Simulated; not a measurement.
**LaMg from its elements: all-electron against pseudopotential results**

```yaml
crystal:
  lattice:
    - [3.90832, 0.00000, 0.00000]
    - [0.00000, 3.90832, 0.00000]
    - [0.00000, 0.00000, 3.90832]
  atoms:
    - { symbol: La, position: [0.50000, 0.50000, 0.50000] }
    - { symbol: Mg, position: [0.00000, 0.00000, 0.00000] }
```

The cell comes from a relaxation on PAW files under the same functional, begun from a database entry that needn't be the ground state.

All numbers are PBEsol results (scalar-relativistic) from the program, with a Γ-centred 11×11×11 k mesh, Fermi–Dirac smearing of 0.05 eV, no spin polarisation. Methods: LAPW: all electrons, basis error target 0.5 meV/atom; PAW: frozen-core files, cutoff 420 eV.

The elements are taken as La dhcp, Mg hcp, each relaxed on PAW files under the same functional and computed by the same method as the compound; zero-point and thermal terms are left out.

Spin–orbit coupling is left out, which matters for the heavy atoms. The PAW files were made under PBE.

(1) Give the formation energy by each method, with the residual pressure at this cell and the LAPW gap.

(2) Give the LAPW value for one formula unit in kJ/mol.

## Answers

(1) 

```tsv
method	ΔE(formation) (eV/atom)	P at this cell (GPa)	gap (eV)
LAPW	-0.096	0.03	0.00
PAW	-0.095	0.01	–
```

(2) -0.096 eV/atom × 2 atoms × 96.485 kJ/(mol·eV) = -18.5 kJ/mol, at zero temperature and without zero-point motion.

Cost: of two timed runs behind this (inputs of 2 atoms), the shorter took 1.8 s of wall time and the longer 7.7 s, on one thread of Intel Xeon 6975P-C (Granite Rapids). Launch command: `dft run input.yaml --threads 1 --pin off --max-ram 2048MiB --backend cpu --events-out ev --progress --plain --runs-dir out`. The hosts were shared, so the times are rough. The program was a development build.
